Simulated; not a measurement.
**HfIr₃ in the AuCu3-type structure**

**The experiment.** The Crystallography Open Database holds a cell as deposited of cubic HfIr3 (space group Pm-3m), temperature not stated (1964): a = 3.926 Å, 15.13 Å³/atom.

Method: PBE, scalar-relativistic; no spin polarisation; PAW, 420 eV, 8×8×8 k-mesh, Gaussian smearing of 0.05 eV; PAW files: the program's generated set soft_2.

```
CELL_PARAMETERS angstrom
3.96822 0.00000 0.00000
0.00000 3.96822 0.00000
0.00000 0.00000 3.96822
ATOMIC_POSITIONS crystal
Hf 0.00000 0.00000 0.00000
Ir 0.00000 0.50000 0.50000
Ir 0.50000 0.50000 0.00000
Ir 0.50000 0.00000 0.50000
```

The start was a prototype's sites filled with these elements; the Crystallography Open Database holds the compound in this structure.

The cell above was scaled in volume, its shape and atoms being fixed by the lattice's symmetry. Energies are counted from the cell above.

Cell and atoms are those of this level's equilibrium.

```tsv
V (Å³/atom)	ΔE (meV/atom)	P from the stress (GPa)
14.762	45.47	17.93
14.997	23.32	12.46
15.309	5.58	5.86
15.622	0.00	-0.02
15.934	5.25	-5.26
16.246	20.16	-9.92
16.715	58.29	-15.96
17.184	112.64	-21.04
```

Task: Do the energies and the pressures agree? Compare −ΔE/ΔV between neighbouring points (1 meV/Å³ = 0.1602 GPa) with the mean of their pressures.

Result: 
```tsv
interval (Å³/atom)	−ΔE/ΔV (GPa)	mean P (GPa)
14.76 to 15.00	15.1	15.2
15.00 to 15.31	9.1	9.2
15.31 to 15.62	2.9	2.9
15.62 to 15.93	-2.7	-2.6
15.93 to 16.25	-7.6	-7.6
16.25 to 16.72	-13.0	-12.9
16.72 to 17.18	-18.6	-18.5
```
They differ by 0.09 GPa at most.

Task: What do the two routes give for V0, B0 and B0′?

Result: A third-order Birch–Murnaghan fit of the energies: V0 = 15.62 Å³/atom, B0 = 277 GPa, B0′ = 4.8. A polynomial of P in ln V, with B = −dP/d ln V at P = 0: V0 = 15.62 Å³/atom, B0 = 277 GPa, B0′ = 4.8.

B0·V0 = 277.3 GPa × 15.62 Å³ = 27.04 eV/atom sets the scale: near the minimum ΔE ≈ ½ B0 V0 x², with x = V/V0 − 1, and a pressure of 2.8 GPa squeezes the volume by about 1 %. At the ends of the curve: x = −5.5 % predicts 40.8 meV/atom and the run gives 45.5; x = +10.0 % predicts 135.5 meV/atom and the run gives 112.6. The lopsidedness is anharmonic: atoms resist being pushed together more than being pulled apart.

**Comparison.** The computed cell (3.968 Å, 15.62 Å³/atom) differs from the database's by +3.3 % in volume, about +1.1 % in length. PBE usually overestimates volumes by a few per cent. Spin–orbit coupling, left out, also moves the volume of such heavy elements' compounds.

Scalar-relativistic only: spin–orbit splittings of the heavy atoms' levels are missing. The run is a metal.

The energy and stress routes give the same equilibrium and the same stiffness, so the bulk modulus of 277 GPa is a well-defined property of this computational model, though agreement between them doesn't test the functional. Such resistance to compression is typical of strong metallic–covalent d bonding. Hafnium brings a mostly empty 5d shell and iridium a nearly filled one, and their hybridisation favours occupation of bonding states over the most antibonding ones. Compression raises the kinetic energy and the overlap repulsion steeply, while expansion gradually weakens the d bonding, which accounts for the asymmetric curve.

The deposited volume lies on the compressed side of the calculated minimum, between points at 12.46 and 5.86 GPa. Because the lattice stiffens under compression, the model's bulk modulus at that volume would exceed its equilibrium value. Ordinary thermal expansion in the measured cell wouldn't explain the discrepancy, since removing it would widen the gap. Uniform scaling probes neither resistance to shear nor stability against competing Hf–Ir phases.

Timing: 8 of the runs behind this (PBE single point; inputs of 4 atoms) took 2.6 to 24 s of wall time each (median 2.8 s), on 2 threads of Arm Neoverse V2. Launch command: `dft run input.yaml --threads 2 --pin off --max-ram 2662MiB --backend cpu --events-out ev --progress --plain --runs-dir out`. The hosts were shared with other jobs. The program was a development build.
